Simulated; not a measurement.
## AuCu3-type ThIn₃: a workflow

Level of theory: DFT, r²SCAN, scalar-relativistic, no spin polarisation; plane waves to 500 eV with PAW datasets, Γ-centred 8×8×8 mesh, 0.05 eV Gaussian smearing; PAW files: the program's generated set soft_2.

The start was a prototype's sites filled with these elements; the Crystallography Open Database holds the compound in this structure.

The first cell:

```
Th In
1.0
     5.08889    0.00000    0.00000
     0.00000    5.08889    0.00000
     0.00000    0.00000    5.08889
Th In
1 3
Cartesian
  0.0000 0.0000 0.0000
  0.0000 2.5444 2.5444
  2.5444 2.5444 0.0000
  2.5444 0.0000 2.5444
```

The runs in order:

```tsv
run	level	k-mesh	kind	V (Å³/atom)	P (GPa)	E − E(final) (meV/atom)	gap on the mesh (eV)
1	PBE, 420 eV	4×4×4	fixed cell	32.95	-8.1	–	metal
2	PBE, 420 eV	4×4×4	fixed cell	31.30	-7.0	–	metal
3	PBE, 420 eV	4×4×4	fixed cell	29.73	-5.5	–	metal
4	PBE, 420 eV	4×4×4	fixed cell	28.83	-4.3	–	metal
5	r²SCAN	8×8×8	fixed cell	28.83	-5.1	0.0	metal
```

At this volume the pressure is -5.1 GPa, so the search was stopped short, and this level's equilibrium lies at a smaller volume.

The final structure (symmetry read at 0.01 Å). It takes space group Pm-3m (No. 221, cubic). Conventional cell: a = 4.867 Å, b = 4.867 Å, c = 4.867 Å, α = 90.00°, β = 90.00°, γ = 90.00°. Around Th (site symmetry m-3m) lie 12 In at 3.44 Å. In (site symmetry 4/mmm) is surrounded by 4 Th at 3.44 Å and 8 In at 3.44 Å. (Shells end 15 % past the nearest neighbour.)

| atom | site | symmetry | x | y | z |
| --- | --- | --- | --- | --- | --- |
| Th | 1a | m-3m | 0.0000 | 0.0000 | 0.0000 |
| In | 3c | 4/mm.m | 0.0000 | 0.5000 | 0.5000 |

At the final geometry the gap, band path included, is zero (metallic). The runs in the table took roughly 0.6 core-minutes.

**Reading the result.**

The calculation's cell holds 51 valence electrons, an odd number. Without magnetic order each band takes two, so one stays part-filled and the crystal must be a metal. (Only strong correlation, outside this picture, could make a Mott insulator of it.)

These numbers lack spin–orbit coupling.
